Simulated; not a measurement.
# KScO2: the cell at several levels of theory, part 3 of 3

The system is KScO2 as one 4-atom ordering (R-3m) on the rocksalt lattice, a generated structure that needn't be the ground state.

Plane waves. Earlier steps stand in the parts before.

**4. PBEsol: cell and atoms**

Start: the result of step 2.

input.yaml reads:

```yaml
crystal:
  lattice:
    - [1.6208667929, 0.9358078792, 6.1487939888]
    - [-1.6208667929, 0.9358078792, 6.1487939888]
    - [0.0, -1.8716157584, 6.1487939888]
  atoms:
    - { symbol: K, position: [1.0, 0.0, 0.0] }
    - { symbol: Sc, position: [0.5, 0.5, 0.5] }
    - { symbol: O, position: [0.2258034056, 0.2258034056, 0.2258034056] }
    - { symbol: O, position: [0.7741965944, 0.7741965944, 0.7741965944] }
kpoints:
  mp_grid: { grid: [8, 8, 8] }
hamiltonian:
  xc: pbesol
scf:
  occupations: { method: fermi_dirac, width: 0.02 }
relax:
  f_tol: 0.005
  cell: {}
```

Output:

```text
Warning: RAYON_NUM_THREADS=2 ignored (pool sized by the plan → 2); use --threads N
basis.fft_grid_basis auto: the FFT boxes are laid along the combinations [[1, 0, -1], [0, 1, -1], [0, 0, 1]] of the cell's own vectors, 3.242, 3.242 and 6.427 Å long. The dense box has 24×24×45 points. Along the cell's own vectors, as sized, it would have 45×45×45, 3.52 times as many. Of the 12 symmetry operations that the crystal satisfies within crystal.symmetry.tolerance (time reversal apart; of a slab, those that keep its plane) the dense box along the cell's own vectors carries 12, and the one as laid loses 8 of those. basis.fft_grid_basis: typed keeps the cell's own vectors: state it where this run's energies or levels are differenced outside the engine with another run's, or held beside a run that keeps those vectors.
Engine: dft, aarch64-unknown-linux-gnu
Pseudopotentials: kind: paw
Pseudopotential: K, paw, valence charge 9, recommended cutoff 420 eV (normal), K.paw
Pseudopotential: Sc, paw, valence charge 11, recommended cutoff 420 eV (normal), Sc.paw
Pseudopotential: O, paw, valence charge 6, recommended cutoff 420 eV (normal), O.paw
Functional definition: PBEsol
  exchange = pbesol_x
  correlation = pbesol_c
Crystal: 4 atoms, lattice volume = 55.960 Å³
Basis set: ecut = 420 eV, 1113 PW (Γ), FFT grids on a1−a3, a2−a3, a3, exchange–correlation on 48×48×90 points (8 copies of the dense FFT grid, shifted against one another)
Bands: 20, of which v1, the nominal top of the filled ones, is band 16 counted from 1 (15 counted from 0)
Symmetry: 12 space group operations
Space group: R-3m (ITA 166), of the structure as read, at distance tolerance 3.8e-5 Å
k-points: 65 of 512
Non-local potential: K, projectors of the file, l = 0: 3, l = 1: 2, l = 2: 2
Non-local potential: Sc, projectors of the file, l = 0: 3, l = 1: 2, l = 2: 3, l = 3: 1
Non-local potential: O, projectors of the file, l = 0: 2, l = 1: 2, l = 2: 1
PAW form: soft (Blöchl's): semilocal exchange-correlation on the pseudo side does not see the compensation charge
PAW frozen core: K, regenerated for the run's functional, and the local potential with it (the file was generated under x = pbe(κ = 0.804, μ = 0.2195149727645171), c = pbe(β = 0.06672455060314922))
PAW frozen core: Sc, regenerated for the run's functional, and the local potential with it (the file was generated under x = pbe(κ = 0.804, μ = 0.2195149727645171), c = pbe(β = 0.06672455060314922))
PAW frozen core: O, regenerated for the run's functional, and the local potential with it (the file was generated under x = pbe(κ = 0.804, μ = 0.2195149727645171), c = pbe(β = 0.06672455060314922))
PAW one-centre angular grid: K, 110 points (default); XC on 64 Gauss nodes
PAW one-centre angular grid: Sc, 590 points (default); XC on 64 Gauss nodes
PAW one-centre angular grid: O, 110 points (default); XC on 64 Gauss nodes
Initial density: superposition of atomic densities (neutral atoms: chi_scale 0, normalization atom), corrected by the library's trained network
Initial wavefunctions: pseudopotential atomic-orbital guess
Functional: x = pbesol(κ = 0.804, μ = 0.12345679012345678), c = pbesol(β = 0.046)
SCF iter   1: F=—  HF=-4755.332130 eV  |F-HF|=—  |Δ(HF+E_count)|=         —  Δρ=1.48e-2  dr2=1.07e-1  ethr=1.77e-3  ⟨swp⟩=5.9  Hψ=6634  notcnv=0
preconditioner: auto → none  [insulator: Δε(μ)=3.400 eV  Ē_g=16.294 eV  σ=0.020 eV  W_gap=1.00  n_scr=16 (ndim 8)  ℏωp=26.3 eV  f_vac=0.019  D(μ)=0.00/eV (n_scr^D=0)  ε∞_Penn≈3.6]
SCF iter   2: F=—  HF=-4755.326679 eV  |F-HF|=—  |Δ(HF+E_count)|=   5.45e-3  Δρ=1.32e-2  dr2=8.94e-2  ethr=3.33e-4  ⟨swp⟩=2.0  Hψ=2797  notcnv=0
SCF iter   3: F=—  HF=-4755.306128 eV  |F-HF|=—  |Δ(HF+E_count)|=   2.06e-2  Δρ=1.44e-3  dr2=9.31e-4  ethr=2.79e-4  ⟨swp⟩=2.0  Hψ=2243  notcnv=0
SCF iter   4: F=—  HF=-4755.305955 eV  |F-HF|=—  |Δ(HF+E_count)|=   1.73e-4  Δρ=4.09e-4  dr2=4.26e-5  ethr=2.91e-6  ⟨swp⟩=2.5  Hψ=2479  notcnv=0
SCF iter   5: F=—  HF=-4755.305972 eV  |F-HF|=—  |Δ(HF+E_count)|=   1.74e-5  Δρ=1.55e-4  dr2=4.89e-6  ethr=1.33e-7  ⟨swp⟩=2.2  Hψ=1764  notcnv=0
SCF iter   6: F=-4755.305974 eV  HF=-4755.305974 eV  |F-HF|=2.15e-8  |Δ(HF+E_count)|=   2.07e-6  Δρ=1.29e-5  dr2=8.43e-8  ethr=3.13e-10  ⟨swp⟩=2.8  Hψ=5373  notcnv=0
SCF 1 converged in 6 iterations: F = -4755.305974 eV  dr2 = 8.43e-8
relax step   1: F+E_penalty+E_count = -4755.30597413 eV  Δ(F+E_penalty+E_count) = +0.000e0 eV  max|allowed force component| = 1.532e-1 eV/Å  Δτ_max = 0.0000 Å  P = -4.422 GPa  Ω = 55.960 Å³  (6 SCF iters, dr2 threshold 1.00e-7 eV, accepted)
Crystal: 4 atoms, lattice volume = 52.828 Å³
Basis set: ecut = 420 eV, 1033 PW (Γ), FFT grids on a1−a3, a2−a3, a3, exchange–correlation on 48×48×90 points (8 copies of the dense FFT grid, shifted against one another)
Initial density: handed on by an earlier stage of this run
Initial wavefunctions: those handed on with the density
iter 1 solved again at ethr=1.34e-5 eV; its pass at ethr=3.10e-3 eV (dr2=4.28e-3 eV) is discarded
SCF iter   1: F=—  HF=-4755.332276 eV  |F-HF|=—  |Δ(HF+E_count)|=         —  Δρ=3.71e-3  dr2=4.23e-3  ethr=1.34e-5  ⟨swp⟩=1.7  Hψ=8577  notcnv=0
preconditioner: auto → none  [insulator: Δε(μ)=3.589 eV  Ē_g=16.520 eV  σ=0.020 eV  W_gap=1.00  n_scr=16 (ndim 8)  ℏωp=27.0 eV  f_vac=0.009  D(μ)=0.00/eV (n_scr^D=0)  ε∞_Penn≈3.7]
SCF iter   2: F=—  HF=-4755.331492 eV  |F-HF|=—  |Δ(HF+E_count)|=   7.84e-4  Δρ=1.30e-3  dr2=4.03e-4  ethr=1.32e-5  ⟨swp⟩=2.0  Hψ=2272  notcnv=0
SCF iter   3: F=—  HF=-4755.331638 eV  |F-HF|=—  |Δ(HF+E_count)|=   1.46e-4  Δρ=3.92e-4  dr2=4.05e-5  ethr=1.26e-6  ⟨swp⟩=2.1  Hψ=1884  notcnv=0
SCF iter   4: F=—  HF=-4755.331657 eV  |F-HF|=—  |Δ(HF+E_count)|=   1.89e-5  Δρ=1.16e-4  dr2=3.37e-6  ethr=1.27e-7  ⟨swp⟩=2.0  Hψ=2015  notcnv=0
iter 5 did not close the SCF: its close was put off for the readings that it lacked (scf_convergence_deferred on its scf_iter line)
SCF iter   5: F=-4755.331659 eV  HF=-4755.331659 eV  |F-HF|=1.17e-7  |Δ(HF+E_count)|=   1.95e-6  Δρ=1.68e-5  dr2=2.72e-7  ethr=1.05e-8  ⟨swp⟩=2.0  Hψ=1885  notcnv=0
SCF iter   6: F=-4755.331659 eV  HF=-4755.331659 eV  |F-HF|=1.51e-9  |Δ(HF+E_count)|=   6.94e-9  Δρ=3.99e-6  dr2=8.72e-9  ethr=8.50e-10  ⟨swp⟩=2.0  Hψ=4470  notcnv=0
SCF 2 converged in 6 iterations: F = -4755.331659 eV  dr2 = 8.72e-9
relax step   2: F+E_penalty+E_count = -4755.33165874 eV  Δ(F+E_penalty+E_count) = -2.568e-2 eV  max|allowed force component| = 3.150e-1 eV/Å  Δτ_max = 0.0351 Å  P = +1.171 GPa  Ω = 52.828 Å³  energy of the carried Pulay correction = +9.009e-3 eV  (6 SCF iters, dr2 threshold 4.00e-7 eV, accepted)
Crystal: 4 atoms, lattice volume = 53.813 Å³
Basis set: ecut = 420 eV, 1059 PW (Γ), FFT grids on a1−a3, a2−a3, a3, exchange–correlation on 48×48×90 points (8 copies of the dense FFT grid, shifted against one another)
iter 1 solved again at ethr=4.45e-6 eV; its pass at ethr=3.10e-3 eV (dr2=1.43e-3 eV) is discarded
SCF iter   1: F=—  HF=-4755.342236 eV  |F-HF|=—  |Δ(HF+E_count)|=         —  Δρ=2.18e-3  dr2=1.35e-3  ethr=4.45e-6  ⟨swp⟩=1.4  Hψ=8435  notcnv=0
preconditioner: auto → none  [insulator: Δε(μ)=3.631 eV  Ē_g=16.515 eV  σ=0.020 eV  W_gap=1.00  n_scr=16 (ndim 8)  ℏωp=26.8 eV  f_vac=0.016  D(μ)=0.00/eV (n_scr^D=0)  ε∞_Penn≈3.6]
SCF iter   2: F=—  HF=-4755.342004 eV  |F-HF|=—  |Δ(HF+E_count)|=   2.31e-4  Δρ=9.41e-4  dr2=1.67e-4  ethr=4.23e-6  ⟨swp⟩=2.0  Hψ=2132  notcnv=0
SCF iter   3: F=—  HF=-4755.342038 eV  |F-HF|=—  |Δ(HF+E_count)|=   3.35e-5  Δρ=4.07e-4  dr2=5.21e-5  ethr=5.22e-7  ⟨swp⟩=2.0  Hψ=1702  notcnv=0
SCF iter   4: F=—  HF=-4755.342046 eV  |F-HF|=—  |Δ(HF+E_count)|=   8.16e-6  Δρ=2.20e-4  dr2=1.56e-5  ethr=1.63e-7  ⟨swp⟩=2.0  Hψ=2015  notcnv=0
SCF iter   5: F=—  HF=-4755.342045 eV  |F-HF|=—  |Δ(HF+E_count)|=   1.11e-6  Δρ=8.05e-5  dr2=1.18e-6  ethr=4.87e-8  ⟨swp⟩=2.0  Hψ=2012  notcnv=0
SCF iter   6: F=-4755.342046 eV  HF=-4755.342046 eV  |F-HF|=4.90e-8  |Δ(HF+E_count)|=   6.42e-7  Δρ=1.75e-5  dr2=5.65e-8  ethr=1.25e-9  ⟨swp⟩=4.0  Hψ=4171  notcnv=0
SCF 3 converged in 6 iterations: F = -4755.342046 eV  dr2 = 5.65e-8
relax step   3: F+E_penalty+E_count = -4755.34204560 eV  Δ(F+E_penalty+E_count) = -1.039e-2 eV  max|allowed force component| = 3.608e-2 eV/Å  Δτ_max = 0.0308 Å  P = +0.019 GPa  Ω = 53.813 Å³  energy of the carried Pulay correction = +6.121e-3 eV  (6 SCF iters, dr2 threshold 4.00e-7 eV, accepted)
Crystal: 4 atoms, lattice volume = 53.779 Å³
iter 1 solved again at ethr=3.87e-8 eV; its pass at ethr=3.10e-3 eV (dr2=1.24e-5 eV) is discarded
SCF iter   1: F=—  HF=-4755.342295 eV  |F-HF|=—  |Δ(HF+E_count)|=         —  Δρ=1.89e-4  dr2=1.31e-5  ethr=3.87e-8  ⟨swp⟩=2.3  Hψ=8321  notcnv=0
preconditioner: auto → none  [insulator: Δε(μ)=3.619 eV  Ē_g=16.516 eV  σ=0.020 eV  W_gap=1.00  n_scr=16 (ndim 8)  ℏωp=26.8 eV  f_vac=0.014  D(μ)=0.00/eV (n_scr^D=0)  ε∞_Penn≈3.6]
SCF iter   2: F=—  HF=-4755.342291 eV  |F-HF|=—  |Δ(HF+E_count)|=   3.94e-6  Δρ=8.02e-5  dr2=1.60e-6  ethr=3.87e-8  ⟨swp⟩=2.0  Hψ=1878  notcnv=0
SCF iter   3: F=—  HF=-4755.342291 eV  |F-HF|=—  |Δ(HF+E_count)|=   9.46e-8  Δρ=3.95e-5  dr2=2.62e-7  ethr=5.01e-9  ⟨swp⟩=2.0  Hψ=1695  notcnv=0
SCF iter   4: F=-4755.342292 eV  HF=-4755.342292 eV  |F-HF|=1.80e-8  |Δ(HF+E_count)|=   1.56e-7  Δρ=1.42e-5  dr2=3.46e-8  ethr=2.54e-10  ⟨swp⟩=4.0  Hψ=4216  notcnv=0
SCF 4 converged in 4 iterations: F = -4755.342292 eV  dr2 = 3.46e-8
relax step   4: F+E_penalty+E_count = -4755.34229153 eV  Δ(F+E_penalty+E_count) = -2.459e-4 eV  max|allowed force component| = 3.627e-3 eV/Å  Δτ_max = 0.0025 Å  P = -0.017 GPa  Ω = 53.779 Å³  energy of the carried Pulay correction = +6.221e-3 eV  (4 SCF iters, dr2 threshold 8.13e-8 eV, accepted)
Crystal: 4 atoms, lattice volume = 53.768 Å³
iter 1 solved again at ethr=1.51e-9 eV; its pass at ethr=3.10e-3 eV (dr2=4.84e-7 eV) is discarded
SCF iter   1: F=—  HF=-4755.342331 eV  |F-HF|=—  |Δ(HF+E_count)|=         —  Δρ=4.15e-5  dr2=3.80e-7  ethr=1.51e-9  ⟨swp⟩=2.9  Hψ=8368  notcnv=0
SCF iter   2: F=—  HF=-4755.342329 eV  |F-HF|=—  |Δ(HF+E_count)|=   1.61e-6  Δρ=1.96e-5  dr2=7.83e-8  ethr=1.19e-9  ⟨swp⟩=2.0  Hψ=1720  notcnv=0
SCF iter   3: F=—  HF=-4755.342329 eV  |F-HF|=—  |Δ(HF+E_count)|=   2.08e-8  Δρ=1.48e-5  dr2=1.01e-7  ethr=2.45e-10  ⟨swp⟩=2.0  Hψ=2015  notcnv=0
SCF iter   4: F=-4755.342329 eV  HF=-4755.342329 eV  |F-HF|=3.87e-10  |Δ(HF+E_count)|=   2.08e-8  Δρ=3.26e-6  dr2=1.13e-9  ethr=2.23e-11  ⟨swp⟩=2.9  Hψ=4769  notcnv=0
SCF 5 converged in 4 iterations: F = -4755.342329 eV  dr2 = 1.13e-9
relax step   5: F+E_penalty+E_count = -4755.34232908 eV  Δ(F+E_penalty+E_count) = -3.755e-5 eV  max|allowed force component| = 5.226e-4 eV/Å  Δτ_max = 0.0003 Å  P = -0.001 GPa  Ω = 53.768 Å³  energy of the carried Pulay correction = +6.250e-3 eV  (4 SCF iters, dr2 threshold 7.14e-9 eV, accepted)
Initial wavefunctions: pseudopotential atomic-orbital guess (no wavefunctions were taken with the density)
iter 1 solved again at ethr=5.27e-8 eV; its pass at ethr=3.10e-3 eV (dr2=1.69e-5 eV) is discarded
SCF iter   1: F=—  HF=-4755.337257 eV  |F-HF|=—  |Δ(HF+E_count)|=         —  Δρ=2.67e-4  dr2=5.75e-6  ethr=5.27e-8  ⟨swp⟩=3.1  Hψ=9640  notcnv=0
preconditioner: auto → none  [insulator: Δε(μ)=3.618 eV  Ē_g=16.516 eV  σ=0.020 eV  W_gap=1.00  n_scr=16 (ndim 8)  ℏωp=26.8 eV  f_vac=0.014  D(μ)=0.00/eV (n_scr^D=0)  ε∞_Penn≈3.6]
SCF iter   2: F=—  HF=-4755.337262 eV  |F-HF|=—  |Δ(HF+E_count)|=   5.44e-6  Δρ=1.34e-4  dr2=3.83e-6  ethr=1.80e-8  ⟨swp⟩=2.0  Hψ=2015  notcnv=0
SCF iter   3: F=—  HF=-4755.337263 eV  |F-HF|=—  |Δ(HF+E_count)|=   3.33e-7  Δρ=8.78e-5  dr2=1.84e-6  ethr=1.20e-8  ⟨swp⟩=2.0  Hψ=2015  notcnv=0
SCF iter   4: F=—  HF=-4755.337263 eV  |F-HF|=—  |Δ(HF+E_count)|=   2.39e-7  Δρ=9.05e-6  dr2=1.49e-8  ethr=5.74e-9  ⟨swp⟩=2.0  Hψ=2015  notcnv=0
SCF iter   5: F=—  HF=-4755.337263 eV  |F-HF|=—  |Δ(HF+E_count)|=   1.11e-8  Δρ=3.56e-6  dr2=1.90e-9  ethr=4.65e-11  ⟨swp⟩=2.0  Hψ=1688  notcnv=0
SCF iter   6: F=—  HF=-4755.337263 eV  |F-HF|=—  |Δ(HF+E_count)|=   1.76e-9  Δρ=6.57e-7  dr2=7.20e-11  ethr=5.95e-12  ⟨swp⟩=2.0  Hψ=1690  notcnv=0
SCF iter   7: F=-4755.337263 eV  HF=-4755.337263 eV  |F-HF|=2.73e-12  |Δ(HF+E_count)|=  6.64e-11  Δρ=6.24e-8  dr2=9.33e-13  ethr=1.00e-12  ⟨swp⟩=4.0  Hψ=4123  notcnv=0
SCF 6 converged in 7 iterations: F = -4755.337263 eV  dr2 = 9.33e-13
relax step   6: F+E_penalty+E_count = -4755.33726296 eV  Δ(F+E_penalty+E_count) = +5.066e-3 eV  max|allowed force component| = 6.002e-4 eV/Å  Δτ_max = 0.0000 Å  P = -0.172 GPa  Ω = 53.768 Å³  stress off target by 1.80e-1 GPa  SCF on the basis re-selected at this cell (its energy is not comparable with the rows above)  (7 SCF iters)
basis re-selected at this cell: Δ(F+E_penalty+E_count) = +5.066e-3 eV, ΔP = -0.171 GPa vs the last step (what re-selecting the basis moved, of the pressure what is left beyond the Pulay correction that the steps carried, after the strain that the cell walked since its last selection, with what the two solves' SCF thresholds leave and, on support functions, any second-order correction that the steps lacked; it is no measure of the basis error at this ecutwfc). This SCF's stress stands 1.80e-1 GPa from its target on what of the cell is left free (relax.cell.stress_tol is 5.00e-2 GPa) and its largest allowed force component is 6.00e-4 eV/Å (relax.f_tol is 5.00e-3 eV/Å): not within both, so this SCF does not close the relaxation
Crystal: 4 atoms, lattice volume = 53.686 Å³
iter 1 solved again at ethr=1.40e-8 eV; its pass at ethr=3.10e-3 eV (dr2=4.49e-6 eV) is discarded
SCF iter   1: F=—  HF=-4755.337552 eV  |F-HF|=—  |Δ(HF+E_count)|=         —  Δρ=1.01e-4  dr2=3.54e-6  ethr=1.40e-8  ⟨swp⟩=2.0  Hψ=8175  notcnv=0
preconditioner: auto → none  [insulator: Δε(μ)=3.619 eV  Ē_g=16.521 eV  σ=0.020 eV  W_gap=1.00  n_scr=16 (ndim 8)  ℏωp=26.8 eV  f_vac=0.014  D(μ)=0.00/eV (n_scr^D=0)  ε∞_Penn≈3.6]
SCF iter   2: F=—  HF=-4755.337549 eV  |F-HF|=—  |Δ(HF+E_count)|=   2.45e-6  Δρ=4.87e-5  dr2=1.03e-6  ethr=1.10e-8  ⟨swp⟩=2.0  Hψ=2015  notcnv=0
SCF iter   3: F=—  HF=-4755.337549 eV  |F-HF|=—  |Δ(HF+E_count)|=   4.61e-8  Δρ=3.20e-5  dr2=4.50e-7  ethr=3.23e-9  ⟨swp⟩=2.0  Hψ=2015  notcnv=0
SCF iter   4: F=-4755.337549 eV  HF=-4755.337549 eV  |F-HF|=1.31e-8  |Δ(HF+E_count)|=   4.12e-8  Δρ=7.64e-6  dr2=1.38e-8  ethr=2.54e-10  ⟨swp⟩=2.4  Hψ=4636  notcnv=0
SCF 7 converged in 4 iterations: F = -4755.337549 eV  dr2 = 1.38e-8
relax step   7: F+E_penalty+E_count = -4755.33754932 eV  Δ(F+E_penalty+E_count) = -2.864e-4 eV  max|allowed force component| = 1.112e-4 eV/Å  Δτ_max = 0.0006 Å  P = -0.004 GPa  Ω = 53.686 Å³  energy of the carried Pulay correction = +2.410e-4 eV  (4 SCF iters, dr2 threshold 8.12e-8 eV, accepted)
iter 1 solved again at ethr=4.85e-8 eV; its pass at ethr=3.10e-3 eV (dr2=1.55e-5 eV) is discarded
SCF iter   1: F=—  HF=-4755.337251 eV  |F-HF|=—  |Δ(HF+E_count)|=         —  Δρ=1.49e-5  dr2=2.73e-8  ethr=4.85e-8  ⟨swp⟩=3.1  Hψ=9682  notcnv=0
SCF iter   2: F=—  HF=-4755.337248 eV  |F-HF|=—  |Δ(HF+E_count)|=   2.28e-6  Δρ=7.30e-6  dr2=1.48e-8  ethr=8.53e-11  ⟨swp⟩=2.1  Hψ=2267  notcnv=0
SCF iter   3: F=—  HF=-4755.337248 eV  |F-HF|=—  |Δ(HF+E_count)|=   7.15e-9  Δρ=5.33e-6  dr2=9.00e-9  ethr=4.61e-11  ⟨swp⟩=2.0  Hψ=2015  notcnv=0
SCF iter   4: F=-4755.337248 eV  HF=-4755.337248 eV  |F-HF|=5.18e-11  |Δ(HF+E_count)|=  2.77e-10  Δρ=3.80e-7  dr2=3.41e-11  ethr=1.00e-12  ⟨swp⟩=3.2  Hψ=5473  notcnv=0
SCF 8 converged in 4 iterations: F = -4755.337248 eV  dr2 = 3.41e-11
relax step   8: F+E_penalty+E_count = -4755.33724840 eV  Δ(F+E_penalty+E_count) = +3.009e-4 eV  max|allowed force component| = 1.013e-4 eV/Å  Δτ_max = 0.0000 Å  P = -0.008 GPa  Ω = 53.686 Å³  stress off target by 1.05e-2 GPa  SCF on the basis re-selected at this cell (its energy is not comparable with the rows above)  (4 SCF iters)
basis re-selected at this cell: Δ(F+E_penalty+E_count) = +3.009e-4 eV, ΔP = -0.005 GPa vs the last step (what re-selecting the basis moved, of the pressure what is left beyond the Pulay correction that the steps carried, after the strain that the cell walked since its last selection, with what the two solves' SCF thresholds leave and, on support functions, any second-order correction that the steps lacked; it is no measure of the basis error at this ecutwfc). This SCF's stress stands 1.05e-2 GPa from its target on what of the cell is left free (relax.cell.stress_tol is 5.00e-2 GPa) and its largest allowed force component is 1.01e-4 eV/Å (relax.f_tol is 5.00e-3 eV/Å): within both
SCF converged after 4 iterations
Free energy (F): -4755.337248 eV
Harris-Foulkes:  -4755.337248 eV  (|F-HF|=5.18e-11)
Internal energy: -4755.337248 eV  (E = F + TS)
E sigma→0 (E₀):  -4755.337248 eV
Fermi energy:    9.674149 eV
--- Per-component energies (eV) ---
  E_band       = -202.859954
  E_kinetic    = 869.679517
  E_local      = -1955.422895  (includes V_loc(G=0)·N_el)
  E_nonlocal   = 189.647082
  E_hartree    = 696.126832
  E_xc         = -386.656825
  E_vxc        = -484.770708  (∫ρ·V_xc dr)
  E_paw        = -1996.935911  (= ΣΔE_a)
  E_vpaw       = -214.251335  (= ΣTr[D̂ρ^β])
  E_aug_tail   = 0.004920  (compensation charges beyond the density's cutoff)
  E_ewald      = -2172.087453
  E_core_change = 0.307486  (= ΣΔE_core)
  E_smearing   = -0.000000  (= −TS)
  E_closure    = 0.000000  (closes the sum)
  Σ components = -4755.337248   (vs F -4755.337248, Δ=0.00e0)
--- Forces (eV/Å), atoms counted from 1 ---
  atom   1  K      0.00000000     0.00000000    -0.00000000
  atom   2  Sc    -0.00000000     0.00000000    -0.00000000
  atom   3  O      0.00000000    -0.00000000    -0.00010134
  atom   4  O     -0.00000000     0.00000000     0.00010134
  max |Σ_I F_I| component: 5.78e-19 eV/Å
--- Stress (GPa, compression-positive) ---
       -0.007299       0.000000      -0.000000
        0.000000      -0.007299       0.000000
       -0.000000       0.000000      -0.010504
  P = ⅓ Tr σ = -0.0084 GPa (-0.084 kbar)
--- Relaxed structure (6 steps of the walk, 6 accepted, 2 SCFs on fresh bases) ---
  F+E_penalty+E_count = -4755.33724840 eV   max|allowed force component| = 1.013e-4 eV/Å   (the final SCF, on the basis selected at the relaxed cell)
  cell:  # Å, volume = 53.6856 Å³
    - [1.5996045419485128, 0.9235321128909229, 6.056780555793837]
    - [-1.5996045419485128, 0.9235321128909229, 6.056780555793837]
    - [-2.5130918317335915e-34, -1.8470642257818444, 6.056780555793837]
  atoms:
    - { symbol: K, position: [1.0, 0.0, 0.0] }
    - { symbol: Sc, position: [0.4999999999999999, 0.4999999999999999, 0.4999999999999999] }
    - { symbol: O, position: [0.22622328288832066, 0.22622328288832066, 0.22622328288832066] }
    - { symbol: O, position: [0.7737767171116792, 0.7737767171116792, 0.7737767171116793] }
```

Run time: 12 s. Hardware: 2 threads of an Arm CPU, shared host; peak memory 0.37 GiB.

Ionic steps:

| step | energy change (meV/atom) | largest force (eV/Å) | pressure (GPa) | volume (Å³/atom) |
| --- | --- | --- | --- | --- |
| 1 | 0.0 | 0.1532 | -4.42 | 13.990 |
| 2 | -6.4 | 0.3150 | 1.17 | 13.207 |
| 3 | -9.0 | 0.0361 | 0.02 | 13.453 |
| 4 | -9.1 | 0.0036 | -0.02 | 13.445 |
| 5 | -9.1 | 0.0005 | 0.00 | 13.442 |
| 6 | -7.8 | 0.0006 | -0.17 | 13.442 |
| 7 | -7.9 | 0.0001 | 0.00 | 13.421 |
| 8 | -7.8 | 0.0001 | -0.01 | 13.421 |

Steps 6, 8 solve the same cell on a plane-wave basis chosen anew, so the energy can jump there without a move.

The table lists every geometry solved, with passes on a fresh basis, whose energies don't compare exactly with the rows above.

|  | before | after | change |
| --- | --- | --- | --- |
| a (Å) | 3.242 | 3.199 | -1.31 % |
| c (Å) | 18.446 | 18.170 | -1.50 % |
| volume (Å³/atom) | 13.990 | 13.421 | -4.06 % |
| shortest distance (Å) | 2.166 | 2.141 | -1.18 % |
| space group | R-3m | R-3m | same |

**5. Results**

The summary covers parts 1 to 3.

| level | a (Å) | c (Å) | volume (Å³/atom) | space group | SCF geometries |
| --- | --- | --- | --- | --- | --- |
| PBE | 3.242 | 18.446 | 13.990 | R-3m | 12 |
| r2SCAN | 3.213 | 18.315 | 13.647 | R-3m | 5 |
| PBEsol | 3.199 | 18.170 | 13.421 | R-3m | 8 |

**Reading.** From the start to the first minimum the volume moved by -7.8 %. PBEsol gives the smallest cell and PBE the largest; they differ by 4.2 % in volume, a mean of 1.4 % in length.
